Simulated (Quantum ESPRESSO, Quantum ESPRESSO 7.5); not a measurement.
## Complex bands of CaO (rock salt type) under compression and tension

Wanted: energy, gap and decay constants of CaO (rock salt type) over a range of lattice constants.

Method: plane-wave DFT, PBE, GBRV ultrasoft pseudopotentials, in Quantum ESPRESSO 7.5.

## 1. The starting structure

The structure is cubic, space group Fm-3m (No. 225). Conventional cell: a = 4.550 Å, b = 4.550 Å, c = 4.550 Å, α = 90.00°, β = 90.00°, γ = 90.00°. Nearest to Ca lie 6 O at 2.27 Å. Nearest to O lie 6 Ca at 2.27 Å. Farther neighbours and most contacts between anions are not listed.

## 2. Ground state, a = 4.55 Å

pwcond needs a cell whose third axis lies along the current and stands perpendicular to the other two.

Input file a0.scf.in:

```
&control
  prefix = 'a0.scf'
  outdir = './out'
  pseudo_dir = './pseudo'
  calculation = 'scf'
  tprnfor = .true.
/
&system
  ibrav = 0
  nat = 4
  ntyp = 2
  ecutwfc = 40
  ecutrho = 200
  occupations = 'fixed'
  nbnd = 20
/
&electrons
  conv_thr = 1e-09
  mixing_beta = 0.6
  electron_maxstep = 120
/
ATOMIC_SPECIES
  Ca  40.0780  ca_pbe_v1.uspp.F.UPF
  O   15.9990  o_pbe_v1.2.uspp.F.UPF
CELL_PARAMETERS angstrom
  3.21733585439879 0.00000000000000 0.00000000000000
  0.00000000000000 3.21733585439879 0.00000000000000
  0.00000000000000 0.00000000000000 4.55000000000000
ATOMIC_POSITIONS crystal
  Ca  0.000000000000 0.000000000000 0.000000000000
  O   0.500000000000 0.500000000000 0.000000000000
  Ca  0.500000000000 0.500000000000 0.500000000000
  O   0.000000000000 0.000000000000 0.500000000000
K_POINTS automatic
  8 8 6 0 0 0
```

On the command line:

```bash
OMP_NUM_THREADS=1 mpirun -n 4 pw.x -nk 4 -in a0.scf.in > a0.scf.out
```

Output:

```text
Program PWSCF v.7.5 starts
[citation notice left out]

     Parallel version (MPI & OpenMP), running on       4 processor cores
     Number of MPI processes:                 4
     Threads/MPI process:                     1

     MPI processes distributed on     1 nodes
[...]
Current dimensions of program PWSCF are:
     Max number of different atomic species (ntypx) = 10
     Max number of k-points (npk) =  40000
     Max angular momentum in pseudopotentials (lmaxx) =  4
     Found identity + ( -0.5000 -0.5000 -0.5000) symmetry
     This is a supercell, fractional translations are disabled
     Message from routine setup:
     using ibrav=0 with symmetry is DISCOURAGED, use correct ibrav instead

     K-points division:     npool     =       4
     Subspace diagonalization in iterative solution of the eigenvalue problem:
     a serial algorithm will be used

     G-vector sticks info
     --------------------
     sticks:   dense  smooth     PW     G-vecs:    dense   smooth      PW
     Sum         593     481    145                15271    10955    1923

     Using Slab Decomposition

     bravais-lattice index     =            0
     lattice parameter (alat)  =       6.0799  a.u.
     unit-cell volume          =     317.8343 (a.u.)^3
     number of atoms/cell      =            4
     number of atomic types    =            2
     number of electrons       =        32.00
     number of Kohn-Sham states=           20
     kinetic-energy cutoff     =      40.0000  Ry
     charge density cutoff     =     200.0000  Ry
     scf convergence threshold =      1.0E-09
     mixing beta               =       0.6000
     number of iterations used =            8  plain     mixing
     Exchange-correlation= SLA  PW   PBE  PBE
                           (   1   4   3   4   0   0   0)

     celldm(1)=   6.079884  celldm(2)=   0.000000  celldm(3)=   0.000000
     celldm(4)=   0.000000  celldm(5)=   0.000000  celldm(6)=   0.000000

     crystal axes: (cart. coord. in units of alat)
               a(1) = (   1.000000   0.000000   0.000000 )
               a(2) = (   0.000000   1.000000   0.000000 )
               a(3) = (   0.000000   0.000000   1.414214 )

     reciprocal axes: (cart. coord. in units 2 pi/alat)
               b(1) = (  1.000000  0.000000  0.000000 )
               b(2) = (  0.000000  1.000000  0.000000 )
               b(3) = (  0.000000  0.000000  0.707107 )

     PseudoPot. # 1 for Ca read from file:
     ./pseudo/ca_pbe_v1.uspp.F.UPF
     Pseudo is Ultrasoft + core correction, Zval = 10.0
     Generated by new atomic code, or converted to UPF format
     Using radial grid of  845 points,  6 beta functions with:
                l(1) =   0
                l(2) =   0
                l(3) =   1
                l(4) =   1
                l(5) =   2
                l(6) =   2
     Q(r) pseudized with  8 coefficients,  rinner =    1.500   1.500   1.500
                                                       1.500   1.500

     PseudoPot. # 2 for O  read from file:
     ./pseudo/o_pbe_v1.2.uspp.F.UPF
     Pseudo is Ultrasoft + core correction, Zval =  6.0
     Generated by new atomic code, or converted to UPF format
     Using radial grid of  737 points,  5 beta functions with:
                l(1) =   0
                l(2) =   0
                l(3) =   1
                l(4) =   1
                l(5) =   2
     Q(r) pseudized with  8 coefficients,  rinner =    0.900   0.900   0.900
                                                       0.900   0.900

     atomic species   valence    mass     pseudopotential
     Ca               10.00    40.07800     Ca( 1.00)
     O                 6.00    15.99900     O ( 1.00)

     16 Sym. Ops., with inversion, found

   Cartesian axes

     site n.     atom                  positions (alat units)
         1        Ca     tau(   1) = (   0.0000000   0.0000000   0.0000000  )
         2        O      tau(   2) = (   0.5000000   0.5000000   0.0000000  )
         3        Ca     tau(   3) = (   0.5000000   0.5000000   0.7071068  )
         4        O      tau(   4) = (   0.0000000   0.0000000   0.7071068  )

     number of k points=    60
                       cart. coord. in units 2pi/alat
        k(    1) = (   0.0000000   0.0000000   0.0000000), wk =   0.0052083
        k(    2) = (   0.0000000   0.0000000   0.1178511), wk =   0.0104167
        k(    3) = (   0.0000000   0.0000000   0.2357023), wk =   0.0104167
        k(    4) = (   0.0000000   0.0000000  -0.3535534), wk =   0.0052083
        k(    5) = (   0.0000000   0.1250000   0.0000000), wk =   0.0208333
        k(    6) = (   0.0000000   0.1250000   0.1178511), wk =   0.0416667
        k(    7) = (   0.0000000   0.1250000   0.2357023), wk =   0.0416667
        k(    8) = (   0.0000000   0.1250000  -0.3535534), wk =   0.0208333
        k(    9) = (   0.0000000   0.2500000   0.0000000), wk =   0.0208333
        k(   10) = (   0.0000000   0.2500000   0.1178511), wk =   0.0416667
[...]
k(   60) = (  -0.5000000  -0.5000000  -0.3535534), wk =   0.0052083

     Dense  grid:    15271 G-vectors     FFT dimensions: (  27,  27,  40)

     Smooth grid:    10955 G-vectors     FFT dimensions: (  25,  25,  36)

     Estimated max dynamical RAM per process >      30.16 MB

     Estimated total dynamical RAM >     109.47 MB

     Check: negative core charge=   -0.000003

     Initial potential from superposition of free atoms

     starting charge      31.9891, renormalised to      32.0000
     Starting wfcs are   28 randomized atomic wfcs

     total cpu time spent up to now is        0.6 secs

     per-process dynamical memory:    23.1 Mb

     Self-consistent Calculation

     iteration #  1     ecut=    40.00 Ry     beta= 0.60
     Davidson diagonalization with overlap
     ethr =  1.00E-02,  avg # of iterations =  2.0

     total cpu time spent up to now is        1.1 secs

     total energy              =    -214.55526750 Ry
     estimated scf accuracy    <       0.96255069 Ry

     iteration #  2     ecut=    40.00 Ry     beta= 0.60
[...]
total energy              =    -214.74501032 Ry
     estimated scf accuracy    <       1.16035635 Ry

     iteration #  3     ecut=    40.00 Ry     beta= 0.60
[...]
total energy              =    -214.97161744 Ry
     estimated scf accuracy    <       0.00750808 Ry

     iteration #  4     ecut=    40.00 Ry     beta= 0.60
[...]
total energy              =    -214.97453422 Ry
     estimated scf accuracy    <       0.00850859 Ry

     iteration #  5     ecut=    40.00 Ry     beta= 0.60
[...]
total energy              =    -214.97603330 Ry
     estimated scf accuracy    <       0.00004783 Ry

     iteration #  6     ecut=    40.00 Ry     beta= 0.60
[...]
total energy              =    -214.97608526 Ry
     estimated scf accuracy    <       0.00032109 Ry

     iteration #  7     ecut=    40.00 Ry     beta= 0.60
[...]
total energy              =    -214.97608589 Ry
     estimated scf accuracy    <       0.00005809 Ry

     iteration #  8     ecut=    40.00 Ry     beta= 0.60
[...]
total energy              =    -214.97609391 Ry
     estimated scf accuracy    <       0.00000250 Ry

     iteration #  9     ecut=    40.00 Ry     beta= 0.60
[...]
total energy              =    -214.97609353 Ry
     estimated scf accuracy    <       0.00000153 Ry

     iteration # 10     ecut=    40.00 Ry     beta= 0.60
[...]
End of self-consistent calculation

          k = 0.0000 0.0000 0.0000 (  1337 PWs)   bands (ev):

   -27.2468 -26.9740  -8.8778  -8.2324  -8.2324  -7.8442  -7.8441  -7.8441
    -6.0094  -5.8277   8.6337   9.4736   9.4736   9.7838   9.7838   9.7838
    13.3335  16.0200  16.3968  16.3969

          k = 0.0000 0.0000 0.1179 (  1357 PWs)   bands (ev):

   -27.2284 -26.9921  -8.9301  -8.2067  -8.2067  -8.1153  -7.8704  -7.8704
    -5.7085  -5.6381   8.3982   9.2582   9.4616   9.4616   9.7175   9.7175
    13.4801  16.0880  16.4053  16.7248

          k = 0.0000 0.0000 0.2357 (  1361 PWs)   bands (ev):

   -27.1782 -27.0417  -8.9800  -8.5629  -8.1362  -8.1362  -7.9420  -7.9420
    -5.2608  -5.2396   7.9621   8.3459   9.4480   9.4480   9.5823   9.5823
    13.9074  15.3677  17.0789  17.5826

          k = 0.0000 0.0000-0.3536 (  1362 PWs)   bands (ev):

   -27.1098 -27.1098  -8.8751  -8.8750  -8.0394  -8.0394  -8.0393  -8.0393
    -5.0555  -5.0554   7.8444   7.8445   9.4796   9.4796   9.4797   9.4797
    14.5706  14.5706  17.8057  17.8057

          k = 0.0000 0.1250 0.0000 (  1356 PWs)   bands (ev):

   -27.2263 -26.9736  -8.8311  -8.4760  -8.2020  -8.1769  -7.8745  -7.8419
    -5.6695  -5.5687   8.6354   9.0834   9.2873   9.3349   9.5379   9.7025
    13.8733  16.2897  16.4902  16.5364

          k = 0.0000 0.1250 0.1179 (  1355 PWs)   bands (ev):

   -27.2091 -26.9902  -8.9683  -8.4156  -8.3457  -8.1779  -7.8661  -7.8543
    -5.4417  -5.4039   8.3710   9.0559   9.0948   9.2717   9.4236   9.4780
    14.0082  16.3115  16.7761  16.9076

[...]
highest occupied, lowest unoccupied level (ev):     9.7838   13.3334

!    total energy              =    -214.97609388 Ry
     estimated scf accuracy    <          9.4E-10 Ry

     The total energy is the sum of the following terms:
     one-electron contribution =     -38.15184490 Ry
     hartree contribution      =      37.81624020 Ry
     xc contribution           =     -39.18412327 Ry
     ewald contribution        =    -175.45636591 Ry

     convergence has been achieved in  10 iterations

     Forces acting on atoms (cartesian axes, Ry/au):

     atom    1 type  1   force =     0.00000000    0.00000000    0.00000000
     atom    2 type  2   force =     0.00000000    0.00000000    0.00000000
     atom    3 type  1   force =     0.00000000    0.00000000    0.00000000
     atom    4 type  2   force =     0.00000000    0.00000000    0.00000000

     Total force =     0.000000     Total SCF correction =     0.000000

[...]
=------------------------------------------------------------------------------=
   JOB DONE.
=------------------------------------------------------------------------------=
```

The job ended after 7.2 s (4 MPI ranks of Arm Neoverse V1, shared host; peak memory 0.26 GiB; 28 s of CPU time).

Numbers from this step:

* free energy: -2924.8988 eV
* valence top, on the run's zero: 9.784 eV
* conduction bottom, on the run's zero: 13.33 eV
* gap by band count: 3.550 eV

(Continued in part 2 of 4.)

[Logs are printed without paths, hosts, clocks, repeated set-up lines and the standing remarks that a program may print on its own settings, such as how far it seeks lower states.]

[Hosts, paths, dates, database ids (printed as entryN), source tags and the programs' standing remarks are cut or masked in the printed files.]

[Maps of the electrostatic potential energy from the unnamed code leave out the sawtooth potential of an applied field or a dipole correction, so their vacuum need not be flat; planar profiles and work functions include it.]
